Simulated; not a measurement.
All numbers below come from an electronic-structure code, DFT PBE, scalar-relativistic, plane waves, PAW. All cells share a 420 eV cutoff and Γ-centred k meshes spaced at most about 0.3 Å⁻¹ (about 0.25 or finer for metals, 2π included). No spin polarisation in the final relaxations.

Each of these unrelaxed guesses is relaxed in cell and atoms within its symmetry. A guess keeps its type if space group and coordination stay and the shape of the cell changes little (axis ratios within about 15 %, angles within 6°); the volume may change.

1. BiTe3O

```cif
data_structure
_symmetry_space_group_name_H-M 'P4/mmm'
_symmetry_Int_Tables_number 123
_cell_length_a 4.1272
_cell_length_b 4.1272
_cell_length_c 9.4838
_cell_angle_alpha 90.000
_cell_angle_beta 90.000
_cell_angle_gamma 90.000
_cell_volume 161.55
loop_
_atom_site_label
_atom_site_type_symbol
_atom_site_symmetry_multiplicity
_atom_site_Wyckoff_symbol
_atom_site_fract_x
_atom_site_fract_y
_atom_site_fract_z
_atom_site_occupancy
Bi1 Bi 1 b 0.00000 0.00000 0.50000 1
Te1 Te 2 g 0.00000 0.00000 0.21775 1
Te2 Te 1 c 0.50000 0.50000 0.00000 1
O1 O 1 a 0.00000 0.00000 0.00000 1
```

2. Cu2Hg

```cif
data_structure
_symmetry_space_group_name_H-M 'Fm-3m'
_symmetry_Int_Tables_number 225
_cell_length_a 6.1207
_cell_length_b 6.1207
_cell_length_c 6.1207
_cell_angle_alpha 90.000
_cell_angle_beta 90.000
_cell_angle_gamma 90.000
_cell_volume 229.30
loop_
_atom_site_label
_atom_site_type_symbol
_atom_site_symmetry_multiplicity
_atom_site_Wyckoff_symbol
_atom_site_fract_x
_atom_site_fract_y
_atom_site_fract_z
_atom_site_occupancy
Cu1 Cu 8 c 0.25000 0.75000 0.75000 1
Hg1 Hg 4 a 0.00000 0.00000 0.00000 1
```

3. La4TaO

```cif
data_structure
_symmetry_space_group_name_H-M 'P-3m1'
_symmetry_Int_Tables_number 164
_cell_length_a 4.4993
_cell_length_b 4.4993
_cell_length_c 10.4640
_cell_angle_alpha 90.000
_cell_angle_beta 90.000
_cell_angle_gamma 120.000
_cell_volume 183.45
loop_
_atom_site_label
_atom_site_type_symbol
_atom_site_symmetry_multiplicity
_atom_site_Wyckoff_symbol
_atom_site_fract_x
_atom_site_fract_y
_atom_site_fract_z
_atom_site_occupancy
La1 La 2 c 0.00000 0.00000 0.17546 1
La2 La 2 d 0.33333 0.66667 0.67515 1
Ta1 Ta 1 b 0.00000 0.00000 0.50000 1
O1 O 1 a 0.00000 0.00000 0.00000 1
```

4. Cd3HgS4

```cif
data_structure
_symmetry_space_group_name_H-M 'I-42m'
_symmetry_Int_Tables_number 121
_cell_length_a 5.7836
_cell_length_b 5.7836
_cell_length_c 11.5673
_cell_angle_alpha 90.000
_cell_angle_beta 90.000
_cell_angle_gamma 90.000
_cell_volume 386.93
loop_
_atom_site_label
_atom_site_type_symbol
_atom_site_symmetry_multiplicity
_atom_site_Wyckoff_symbol
_atom_site_fract_x
_atom_site_fract_y
_atom_site_fract_z
_atom_site_occupancy
Cd1 Cd 2 a 0.00000 0.00000 0.00000 1
Cd2 Cd 4 d 0.50000 0.00000 0.25000 1
Hg1 Hg 2 b 0.50000 0.50000 0.00000 1
S1 S 8 i 0.75000 0.75000 0.12500 1
```

5. RbB2Ru

```cif
data_structure
_symmetry_space_group_name_H-M 'P4mm'
_symmetry_Int_Tables_number 99
_cell_length_a 2.8631
_cell_length_b 2.8631
_cell_length_c 9.1900
_cell_angle_alpha 90.000
_cell_angle_beta 90.000
_cell_angle_gamma 90.000
_cell_volume 75.33
loop_
_atom_site_label
_atom_site_type_symbol
_atom_site_symmetry_multiplicity
_atom_site_Wyckoff_symbol
_atom_site_fract_x
_atom_site_fract_y
_atom_site_fract_z
_atom_site_occupancy
Rb1 Rb 1 a 0.00000 0.00000 0.00172 1
B1 B 1 a 0.00000 0.00000 0.49868 1
B2 B 1 b 0.50000 0.50000 0.74720 1
Ru1 Ru 1 b 0.50000 0.50000 0.25241 1
```

Problem. Which guesses survive the relaxation?

Solution. Guesses 2 and 4 keep their type.

```
guess  kept  start group  end group  V start (Å³/atom)  V end  b/a and c/a, end over start  nearest neighbours start  nearest neighbours end
    1    no       P4/mmm     P4/mmm               32.3   29.1                   1.00, 1.83         Bi 2, O 2, Te 1/4       Bi 6, O 4, Te 4/5
    2   yes        Fm-3m      Fm-3m               19.1   18.6                   1.00, 1.00                Cu 4, Hg 8              Cu 4, Hg 8
    3    no        P-3m1      P-3m1               30.6   32.0                   1.00, 1.72         La 1/6, O 2, Ta 8       La 1/3, O 2, Ta 6
    4   yes        I-42m      I-42m               24.2   26.2                   1.00, 1.00           Cd 4, Hg 4, S 4         Cd 4, Hg 4, S 4
    5    no         P4mm       P4mm               18.8   18.1                   1.00, 0.76        B 12, Rb 12, Ru 12       B 1/4, Rb 9, Ru 1
```

Neighbours count within 15 % of an atom's shortest distance; end groups are read at 0.02 Å (0.05 Å in metals).

Weakly bound directions are ill-defined at this level, which has no dispersion term (BiTe3O P4/mmm). These runs have no spin–orbit coupling, which can matter for Bi, Hg, Ta and Te. In BiTe3O P4/mmm an odd number of electrons in the primitive cell allows no gap without spin; a larger cell or a magnetic state could open one. A magnetic state wasn't ruled out in cells without spin, among them BiTe3O P4/mmm, La4TaO P-3m1. Cells relaxed within their symmetry can be saddle points.

In counts of neighbours, a slash parts the counts of unlike sites.

Time and hardware: 5 of the runs behind this (PBE cell relaxation; inputs of 3 to 8 atoms) took 45 s to 3.3 min of wall time each (median 2.2 min), on one thread of various Arm Neoverse and Intel Xeon processors. Launch command: `dft run input.yaml --threads 1 --pin off --max-ram 2560MiB --backend cpu --events-out ev --progress --plain --runs-dir out`. The hosts were shared with other jobs. The program was a development build.
